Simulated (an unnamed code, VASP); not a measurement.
## Two plane-wave programs on Pb4O

```
Pb O
1.0
     5.94885    0.00000    0.00000
     0.00000    5.94885    0.00000
     0.00000    0.00000    5.94885
Pb O
4 1
Direct
  0.00000 0.50000 0.50000
  0.50000 0.00000 0.50000
  0.50000 0.50000 0.00000
  0.50000 0.50000 0.50000
  0.00000 0.00000 0.00000
```

Alike in both runs: task relaxation of cell and atoms; functional PBE; k mesh 6 × 6 × 6; occupations gaussian, width 0.1 eV; no spin polarisation.

|  | VASP | unnamed code |
| --- | --- | --- |
| version | VASP 6.6.1 | unnamed code |
| potentials or method | VASP PAW PBE potentials, release 64 (Pb_d, O) | scalar-relativistic, plane waves, PAW |
| plane-wave cutoff (eV) | 600 | 420 |
| valence electrons in the cell | 62 | 62 |

|  | VASP | unnamed code | unnamed code less VASP |
| --- | --- | --- | --- |
| gap on the k mesh at the Fermi level, each at its own relaxed structure (eV) | none | none | - |
| relaxed volume (Å³/atom) | 42.81 | 42.85 | +0.038 |
| relaxed cell length with the largest relative difference (Å) | 5.982 | 5.984 | +0.0018 |

A gap of «none» marks a metal or a gap that the smearing closes.

The runs have no spin-orbit coupling, so splittings on Pb are missing.

Run times:

|  | VASP | unnamed code |
| --- | --- | --- |
| wall time | not given | 20 s |
| run on | 1 core | 1 thread |
| processor | Intel Xeon Platinum 8488C (Sapphire Rapids) | Intel Xeon 6975P-C (Granite Rapids) |
| launch command | `mpirun -np 1 vasp_std > vasp.out` | `dft run input.yaml --threads 1 --pin off --max-ram 2048MiB --backend cpu --events-out ev --progress --plain --runs-dir out` |

Each time is that of a single run on a shared host, so it is rough. The unnamed code's time covers its whole relaxation, of 4 steps. The unnamed code was a development build.
